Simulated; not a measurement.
# Structure optimisation: manganese, bcc

Method: DFT, PBE, plane waves (420 eV) with PAW, scalar-relativistic.

k-point mesh 15×15×15, Fermi-Dirac smearing 0.1 eV, no spin polarisation. Cell and atoms relax.

Starting structure:

```
CELL_PARAMETERS angstrom
-1.43214 1.43214 1.43214
1.43214 -1.43214 1.43214
1.43214 1.43214 -1.43214
ATOMIC_POSITIONS crystal
Mn 0.00000 0.00000 0.00000
```

Question: What cell does the relaxation end in?

Answer: Im-3m with a = 2.785 Å; 10.80 Å³ per atom against 11.75 at the start (-8.1 %).

Question: How much energy does the relaxation gain?

Answer: 61.2 meV per atom.

Spin polarisation is off here; a magnetic state may lie lower.

The PBE relaxation behind this needed 7.4 s of wall time on one thread (processor not recorded). The program was a development build.
